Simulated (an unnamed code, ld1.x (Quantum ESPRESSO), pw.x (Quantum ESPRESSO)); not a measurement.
# Equation-of-state test of one TM potential (Ti)

```json
{
  "Element": "titanium (Ti)",
  "Generator": "ld1.x (Quantum ESPRESSO) 7.5",
  "Type": "norm-conserving Troullier–Martins (Kleinman–Bylander form)",
  "Functional": "PBE",
  "Relativity": "scalar-relativistic",
  "Frozen core": "[Ar]",
  "Valence charge": "4",
  "Reference configuration": "3d2 4s2 4p0",
  "Partial waves": "4s (bound): rc 2.40 bohr; 4p (bound, empty): rc 3.55 bohr; 3d (bound): rc 2.00 bohr",
  "Local potential": "all-electron potential smoothed inside 2.40 bohr (lloc = -1)",
  "Core correction": "a·sin(br)/r model core inside 1.00 bohr"
}
```

Crystal test: bcc Ti in pw.x 7.5, no spin, 14³ k-points, Fermi–Dirac smearing 0.01 Ry, cutoffs 75/300 Ry. The reference is all-electron LAPW (unnamed code) with the same functional, mesh and smearing; V0 and B0 come from Birch–Murnaghan fits to the pressures at five volumes. Errors are pseudo minus all-electron; Δ is the rms difference of the E(V) curves that follow from these fits, minima aligned, over ±6 % about the mean V0. Mesh and smearing are coarse, so the numbers serve the comparison and aren't converged zero-temperature values; the lattice is a test structure that the element need not adopt.

| V (Å³/atom) | P all-electron (GPa) | P pseudo (GPa) |
| --- | --- | --- |
| 16.476 | 6.10 | 5.13 |
| 16.909 | 3.01 | 2.05 |
| 17.343 | 0.23 | -0.71 |
| 17.777 | -2.25 | -3.16 |
| 18.210 | -4.47 | -5.35 |

All-electron: a0 = 3.264 Å (V0 = 17.38 Å³/atom), B0 = 104.1 GPa.

Pseudopotential: mean pressure error (GPa): -0.93; a0 (Å): 3.254; a0 error (%): -0.30; B0 error (%): +2.2; Δ (meV/atom): 3.5. The largest radius (3.55 bohr) exceeds half the bond length (2.67 bohr), so the spheres overlap, which is one possible source of error among others. Atomic configuration tests: 1 of 7 tests not solved or not reliable. The logarithmic derivative shows an extra or strongly shifted pseudo pole above the reference energy (s near 0.78 Ry).

Question: At the middle volume, how do free energy and pressure move when the wave cutoff is lowered (ecutrho kept at four times it)?

Answer:

```tsv
cutoff (Ry)	shift of F (meV/atom)	shift of P (GPa)
34	+2796.2	-82.01
45	+381.9	-21.14
60	+7.4	-0.94
```

The run at the middle volume (104 k-points, 6 iterations) took about 12 s on one core of a shared host (Neoverse-V1, 32 threads, 247 GiB, load 27).
